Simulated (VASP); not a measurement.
# AlGaN2 (P3m1) in VASP: notebook

Aim: see how the results for AlGaN2 move with the level of theory and the settings. Levels: PBEsol, LDA. Tasks: relaxation of cell and atoms.

All numbers are computed with VASP 6.6.1; they aren't measurements. Logs are shortened: lines on timing, memory, paths and dates and some standing lists are left out, and cuts for length are marked.

## Step 1: The structure

It takes space group P3m1 (No. 156, trigonal). Conventional cell: a = 3.167 Å, b = 3.167 Å, c = 5.078 Å, α = 90.00°, β = 90.00°, γ = 120.00°. Around Ga (site symmetry 3m) lie 4 N at 1.93 to 1.94 Å. Al (site symmetry 3m) is surrounded by 4 N at 1.93 to 1.94 Å. Around N (site symmetry 3m) lie 3 Al at 1.93 Å and 1 Ga at 1.94 Å. N (site symmetry 3m) is surrounded by 3 Ga at 1.93 Å and 1 Al at 1.94 Å.

The cell comes from a database or a generator and needn't be the stable form of this composition.

## Step 2: Relaxation of cell and atoms, PBEsol

The input, INCAR:

```
PREC     = Accurate       # precision mode
ENCUT    = 600            # plane-wave cutoff, eV
EDIFF    = 1E-6           # SCF threshold, eV
ISMEAR   = 0              # smearing method
SIGMA    = 0.02           # smearing width, eV
LREAL    = F              # projectors in reciprocal space
LASPH    = T              # aspherical terms in the spheres
NELM     = 60             # most SCF steps
ALGO     = Normal         # electronic algorithm
ISIF     = 3              # what is computed and relaxed
LWAVE    = F              # write WAVECAR
LCHARG   = F              # write CHGCAR
GGA      = PS             # functional
IBRION   = 2              # ionic algorithm
NSW      = 40             # ionic steps
EDIFFG   = -0.01          # ionic threshold
```

The input, KPOINTS:

```
regular mesh
0
Gamma
  9 9 5
```

The input, POSCAR:

```
AlGaN2
1.0
    3.1668909200      0.0000000000      0.0000000000
   -1.5834454600      2.7426079800      0.0000000000
    0.0000000000      0.0000000000      5.0783767300
Ga Al N
1 1 2
Direct
    0.6666666700      0.3333333300      0.4992870000
    0.3333333300      0.6666666700      0.9992870000
    0.6666666700      0.3333333300      0.8807130000
    0.3333333300      0.6666666700      0.3807130000
```

Potentials or basis: VASP PAW PBE potentials, release 64 (Ga_d, Al, N).

Run with:

```console
cat potpaw_PBE.64/Ga_d/POTCAR potpaw_PBE.64/Al/POTCAR potpaw_PBE.64/N/POTCAR > POTCAR
mpirun -np 1 vasp_std > vasp.out
```

OUTCAR:

```text
PREC = Accurate
   ENCUT = 600
   EDIFF = 1E-6
   ISMEAR = 0
   LREAL = F
   LASPH = T
   NELM = 60
   ISIF = 3
   GGA = PS
   IBRION = 2
   NSW = 40
   EDIFFG = -0.01

 ion  position               nearest neighbor table
   1  0.667  0.333  0.499-   4 1.93   4 1.93   4 1.93   3 1.94   2 3.13   2 3.13   2 3.13   2 3.13
                             2 3.13   2 3.13
   2  0.333  0.667  0.999-   3 1.93   3 1.93   3 1.93   4 1.94   1 3.13   1 3.13   1 3.13   1 3.13
                             1 3.13   1 3.13
   3  0.667  0.333  0.881-   2 1.93   2 1.93   2 1.93   1 1.94
   4  0.333  0.667  0.381-   1 1.93   1 1.93   1 1.93   2 1.94

  LATTYP: Found a hexagonal cell.
 ALAT       =     3.1668909200
 C/A-ratio  =     1.6035843540

  Lattice vectors:

 A1 = (   3.1668909200,   0.0000000000,   0.0000000000)
 A2 = (  -1.5834454600,   2.7426079800,   0.0000000000)
 A3 = (   0.0000000000,   0.0000000000,   5.0783767300)

Analysis of symmetry for initial positions (statically):
=====================================================================
 Subroutine PRICEL returns:
 Original cell was already a primitive cell.

 Routine SETGRP: Setting up the symmetry group for a
 hexagonal supercell.

 Subroutine GETGRP returns: Found  6 space group operations
 (whereof  6 operations were pure point group operations)
 out of a pool of 24 trial point group operations.

The static configuration has the point symmetry C_3v.

Analysis of symmetry for dynamics (positions and initial velocities):
=====================================================================
 Subroutine PRICEL returns:
 Original cell was already a primitive cell.

 Routine SETGRP: Setting up the symmetry group for a
 hexagonal supercell.

 Subroutine GETGRP returns: Found  6 space group operations
 (whereof  6 operations were pure point group operations)
 out of a pool of 24 trial point group operations.

The dynamic configuration has the point symmetry C_3v.

 Subroutine INISYM returns: Found  6 space group operations
 (whereof  6 operations are pure point group operations),
 and found     1 'primitive' translations

----------------------------------------------------------------------------------------

                                     Primitive cell

  volume of cell :      44.1084

  direct lattice vectors                    reciprocal lattice vectors
     3.166890920  0.000000000  0.000000000     0.315767112  0.182308228  0.000000000
    -1.583445460  2.742607980  0.000000000     0.000000000  0.364616455  0.000000000
     0.000000000  0.000000000  5.078376730     0.000000000  0.000000000  0.196913316

  length of vectors
     3.166890920  3.166890913  5.078376730     0.364616455  0.364616455  0.196913316

  position of ions in fractional coordinates (direct lattice)
     0.666666670  0.333333330  0.499287000
     0.333333330  0.666666670  0.999287000
     0.666666670  0.333333330  0.880713000
     0.333333330  0.666666670  0.380713000

  ion indices of the primitive-cell ions
   primitive index   ion index
                 1           1
                 2           2
                 3           3
                 4           4

----------------------------------------------------------------------------------------

 KPOINTS: regular mesh

Automatic generation of k-mesh.
 Grid dimensions read from file:
 generate k-points for:    9    9    5

 Generating k-lattice:

  Cartesian coordinates                     Fractional coordinates (reciprocal lattice)
     0.035085235  0.020256470  0.000000000     0.111111111  0.000000000  0.000000000
     0.000000000  0.040512939  0.000000000     0.000000000  0.111111111  0.000000000
     0.000000000  0.000000000  0.039382663     0.000000000  0.000000000  0.200000000

  Length of vectors
     0.040512939  0.040512939  0.039382663

  Shift w.r.t. Gamma in fractional coordinates (k-lattice)
     0.000000000  0.000000000  0.000000000

 Subroutine IBZKPT returns following result:
 ===========================================

 Found     50 irreducible k-points:

 Following reciprocal coordinates:
            Coordinates               Weight
  0.000000  0.000000  0.000000      1.000000
  0.111111 -0.000000  0.000000      6.000000
  0.222222 -0.000000  0.000000      6.000000
  0.333333 -0.000000  0.000000      6.000000
  0.444444 -0.000000  0.000000      6.000000
  0.111111  0.111111  0.000000      6.000000
[... 16 lines left out ...]
  0.222222  0.111111  0.200000     12.000000
 -0.111111  0.333333  0.200000     12.000000
 [... further k-points ...]
   k-points           NKPTS =     50   k-points in BZ     NKDIM =     50   number of bands    NBANDS=     17
   number of dos      NEDOS =    301   number of ions     NIONS =      4
   total plane-waves  NPLWV =  32928
   dimension x,y,z NGX =    28 NGY =   28 NGZ =   42
   dimension x,y,z NGXF=    56 NGYF=   56 NGZF=   84
   ions per type =               1   1   2
   NGX,Y,Z   is equivalent  to a cutoff of  14.70, 14.70, 13.75 a.u.
   NGXF,Y,Z  is equivalent  to a cutoff of  29.40, 29.40, 27.50 a.u.
 SYSTEM =  unknown system
   PREC   = accura    normal or accurate (medium, high low for compatibility)
   ISTART =      0    job   : 0-new  1-cont  2-samecut
   ICHARG =      2    charge: 1-file 2-atom 10-const
   ISPIN  =      1    spin polarized calculation?
   LNONCOLLINEAR =      F non collinear calculations
   LSORBIT =      F    spin-orbit coupling
   LASPH  =      T    aspherical Exc in radial PAW
   ENCUT  =  600.0 eV  44.10 Ry    6.64 a.u.   6.33  6.33 10.14*2*pi/ulx,y,z
   NELM   =     60;   NELMIN=  2; NELMDL= -5     # of ELM steps
   EDIFF  = 0.1E-05   stopping-criterion for ELM
   LREAL  =      F    real-space projection
   EDIFFG = -.1E-01   stopping-criterion for IOM
   NSW    =     40    number of steps for IOM
   IBRION =      2    ionic relax: 0-MD 1-quasi-New 2-CG
   NFREE  =      1    steps in history (QN), initial steepest desc. (CG)
   ISIF   =      3    stress and relaxation
   ISYM   =      2    0-nonsym 1-usesym 2-fastsym
   POTIM  = 0.5000    time-step for ionic-motion
   TEBEG  =    0.0;   TEEND  =   0.0 temperature during run
   PSTRESS=    0.0 pullay stress
   NELECT =      26.0000    total number of electrons
   NUPDOWN=      -1.0000    fix difference up-down
   EMIN   =  10.00;   EMAX   =-10.00  energy-range for DOS
   EFERMI =   0.00;   METHOD = LEGACY
   ISMEAR =     0;   SIGMA  =   0.02  broadening in eV -4-tet -1-fermi 0-gaus
   EFERMI_NEDOS =   21; number of points for ismear=-14 and -15
   IALGO  =     38    algorithm
   IMIX   =      4    mixing-type and parameters
     AMIX     =   0.40;   BMIX     =  1.00
     AMIX_MAG =   1.60;   BMIX_MAG =  1.00
  volume/ion in A,a.u.               =      11.03        74.41
  Fermi-wavevector in a.u.,A,eV,Ry     =   1.372646  2.593926 25.635530  1.884158
  Thomas-Fermi vector in A             =   2.498235
   LORBIT       =      0    0 simple, 1 ext, 2 COOP (PROOUT), +10 PAW based schemes
   GGA     = PS    functional components
   LHFCALC =     F    Hartree Fock is set to
   AEXX    =    0.0000 exact exchange contribution
   IVDW    =     0    specifies the selected vdW correction
   LEPSILON=     F    determine dielectric tensor
   LRPA    =     F    only Hartree local field effects (RPA)
 conjugate gradient relaxation of ions
 non-spin polarized calculation
 Gauss-broadening in eV      SIGMA  =   0.02
  energy-cutoff  :      600.00
  volume of cell :       44.11
 maximum number of plane-waves:      1496
 NGX is ok and might be reduce to    28
   NGX = 13   NGY = 13   NGZ = 21

--------------------------------------- Ionic step        1  -------------------------------------------

 number of electron      25.9999999 magnetization

 Free energy of the ion-electron system (eV)
  ---------------------------------------------------
  ext. energy  EPLUGINS =         0.00000000
  ---------------------------------------------------
  free energy    TOTEN  =       -28.72434650 eV

  energy without entropy =      -28.72434650  energy(sigma->0) =      -28.72434650

------------------------ aborting loop because EDIFF is reached ----------------------------------------

  FORCE on cell =-STRESS in cart. coord.  units (eV):
  Direction    XX          YY          ZZ          XY          YZ          ZX
  --------------------------------------------------------------------------------------
  -------------------------------------------------------------------------------------
  Total       -0.6975312     -0.6975312     -0.1555197     -0.0000000     -0.0000000      0.0000000
  in kB      -25.3368413    -25.3368411     -5.6490338     -0.0000000     -0.0000000      0.0000000
  external PRESSURE =     -18.7742387 kB  Pullay stress =       0.0000000 kB
[... 95 lines left out ...]
  FREE ENERGIE OF THE ION-ELECTRON SYSTEM (eV)
  ---------------------------------------------------
  free  energy   TOTEN  =       -28.7613488579 eV

  energy  without entropy=      -28.7613488579  energy(sigma->0) =      -28.76134886

[... ionic steps 4 to 8 ...]

--------------------------------------- Ionic step        9  -------------------------------------------

 number of electron      25.9999998 magnetization

------------------------ aborting loop because EDIFF is reached ----------------------------------------
[... 71 lines left out ...]
--------------------------------------- Ionic step       11  -------------------------------------------

 number of electron      25.9999998 magnetization

 Free energy of the ion-electron system (eV)
  ---------------------------------------------------
  ext. energy  EPLUGINS =         0.00000000
  ---------------------------------------------------
  free energy    TOTEN  =       -28.76296541 eV

  energy without entropy =      -28.76296541  energy(sigma->0) =      -28.76296541

 E-fermi :   5.7646     XC(G=0): -11.5372

 val. band max:        5.6743428201   @ k =   0.0000   0.0000   0.0000
 cond. band min:       8.5212940345   @ k =   0.0000   0.0000   0.0000
 fundamental gap:      2.8469512144
 Fermi energy:         5.7646219367

 k-point     1 :       0.0000    0.0000    0.0000
  band No.  band energies     occupation
      1      -9.9929      2.00000
      2      -8.6642      2.00000
      3      -7.4218      2.00000
      4      -7.4218      2.00000
      5      -7.1411      2.00000
      6      -7.1411      2.00000
[... 457 lines left out ...]
      4      -7.2463      2.00000
      5      -7.1744      2.00000
      6      -7.0634      2.00000
[... 9 lines left out ...]
     16      13.1446      0.00000
     17      14.5841      0.00000

 [... further k-points ...]

------------------------ aborting loop because EDIFF is reached ----------------------------------------

  FORCE on cell =-STRESS in cart. coord.  units (eV):
  Direction    XX          YY          ZZ          XY          YZ          ZX
  --------------------------------------------------------------------------------------
  -------------------------------------------------------------------------------------
  Total        0.0161928      0.0161928      0.0326434      0.0000000      0.0000000      0.0000000
  in kB        0.5946056      0.5946056      1.1986793      0.0000000      0.0000000      0.0000000
  external PRESSURE =       0.7959635 kB  Pullay stress =       0.0000000 kB
[... 19 lines left out ...]
  FREE ENERGIE OF THE ION-ELECTRON SYSTEM (eV)
  ---------------------------------------------------
  free  energy   TOTEN  =       -28.7629654091 eV

  energy  without entropy=      -28.7629654091  energy(sigma->0) =      -28.76296541

 reached required accuracy - stopping structural energy minimisation
```

Run time: 2.4 min. Hardware: 1 thread of Intel Xeon 6975P-C (Granite Rapids), shared host; peak memory 0.21 GiB.

What came out:

- Free energy: -28.7630 eV
- Relaxed volume: 10.91 Å³/atom
- Relaxed cell: a = 3.145 Å, b = 3.145 Å, c = 5.094 Å, α = 90.00°, β = 90.00°, γ = 120.00°
- Space group after relaxing (to 0.05 Å): P3m1 (No. 156)
- Energy gained by relaxing: 9.7 meV/atom
- Ionic steps: 11
- Pressure after relaxing: 0.1 GPa
- Largest force after relaxing: 0.009 eV/Å
- Band gap on the k mesh: 2.85 eV, direct

Forces in eV/Å, atoms in the order of the input:
```
Ga   0.000  0.000  0.000
Al   0.000  0.000 -0.009
N    0.000  0.000  0.003
N    0.000  0.000  0.006
```

Step by step:
| step | energy change (eV) | largest force (eV/Å) | pressure (GPa) | volume (Å³) |
| --- | --- | --- | --- | --- |
| 1 | 0.0000 | 0.9364 | -1.88 | 44.11 |
| 2 | -0.0355 | 0.1962 | 1.65 | 43.29 |
| 3 | -0.0370 | 0.1055 | 0.97 | 43.43 |
| 4 | -0.0380 | 0.0620 | -0.68 | 43.79 |
| 5 | -0.0383 | 0.0512 | -0.10 | 43.68 |
| 6 | -0.0383 | 0.0523 | -0.27 | 43.69 |
| 7 | -0.0383 | 0.0540 | -0.15 | 43.68 |
| 8 | -0.0386 | 0.0200 | -0.10 | 43.66 |
| 9 | -0.0386 | 0.0161 | -0.04 | 43.65 |
| 10 | -0.0386 | 0.0162 | -0.04 | 43.65 |
| 11 | -0.0386 | 0.0089 | 0.08 | 43.63 |

Final structure:
```
Ga Al N
1.0
     3.14504    0.00000    0.00000
    -1.57252    2.72369    0.00000
     0.00000    0.00000    5.09353
Ga Al N
1 1 2
Direct
  0.66667 0.33333 0.50183
  0.33333 0.66667 0.99962
  0.66667 0.33333 0.88647
  0.33333 0.66667 0.37208
```

Caveat: the PAW data sets were made with another functional, which shifts forces and pressure a little.

[end of part 1 of 2]
